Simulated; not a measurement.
Level of theory: DFT, PBE, scalar-relativistic, collinear spin; plane waves to 420 eV with PAW datasets, 10×10×5 k-mesh, Gaussian smearing of 0.05 eV; PAW files: the program's generated set soft_2.

The calculation on XFe2As2, where X is one element, gave:

```json
{
 "Space group": "Fmm2 (No. 42)",
 "Conventional cell": "a = 5.500 Å, b = 11.603 Å, c = 5.597 Å, α = 90.00°, β = 90.00°, γ = 90.00°",
 "Volume": "17.86 Å³/atom",
 "Band gap": "zero (metallic)",
 "Density of states at the Fermi level": "about 0.4 states/(eV·atom)",
 "Magnetic state": "antiferromagnetic",
 "Site spin moments": "X 6.72, -6.72; Fe 1.65, -1.65 μB",
 "Spin moment of the cell": "0.00 μB",
 "f electrons (orthogonalised atomic orbitals)": "X 6.83",
 "Formation energy from the elements (0 K, uncorrected)": "-0.59 eV/atom"
}
```

Sites: X on 4a, Fe on 8b, As on 8c.

Task: Which element is X?
A. Sm
B. Eu
C. Pm
D. Tb

Result: B. X is Eu, so the compound is EuFe2As2.

The compound is reported in the structure type of the start; the magnetic order of the run lowers its symmetry slightly.

Without a U the 4f levels of Eu lie too near the Fermi level, so their share of the states there, and what hangs on it, is overstated. Scalar-relativistic only: spin–orbit splittings of the heavy atoms' levels are missing. The run wasn't fully tested for a lower electronic state. Site moments are of spin, integrated over atomic spheres.

Timing: the run behind this (10 atoms in its input, 3 SCF iterations) took 6.3 min (wall time) on 4 threads of AMD EPYC 9R45 (Zen 5), with a peak memory of 5 GiB. Command: `dft run input.yaml --threads 4 --pin off --max-ram 7168MiB --backend cpu --events-out ev --progress --plain --runs-dir out`. The host was shared with other jobs. The program was a development build.
